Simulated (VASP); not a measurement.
The system is CaCl2.

```xyz
3
Lattice="0.0000 3.4345 3.3249 3.4345 0.0000 3.3249 3.4345 3.4345 0.0000" Properties=species:S:1:pos:R:3 pbc="T T T"
Ca    0.0000    0.0000    0.0000
Cl    1.7172    1.7172    1.6625
Cl    5.1517    5.1517    4.9874
```

The cell was built by a generator and needn't be a form met in nature.

The cell isn't the ideal one: epitaxial_xy strain +2.5%.

Program: VASP 6.6.1. Alike in all runs: task single point; potentials or basis VASP PAW PBE potentials, release 64 (Ca_sv, Cl); no spin polarisation; cell epitaxial_xy strain +2.5%; cutoff (eV) 520. Hardware: 1 thread of Intel(R) Xeon(R) Platinum 8259CL CPU @ 2.50GHz (Skylake/Cascade Lake) (shared host).

Q: Order these runs on this cell by their wall time, lowest first.
A. level r2SCAN; k mesh 6 × 6 × 6; smearing gaussian 0.01 eV
B. level PBE; k mesh 6 × 6 × 6; smearing fermi-dirac 0.02 eV
C. level HSE06; k mesh 4 × 4 × 4; smearing gaussian 0.01 eV; exchange at q = 0 truncated; grid for exact exchange (PRECFOCK) Normal; screening parameter 0.2079 1/A

A: B (53 s), A (120 s), C (2100 s).
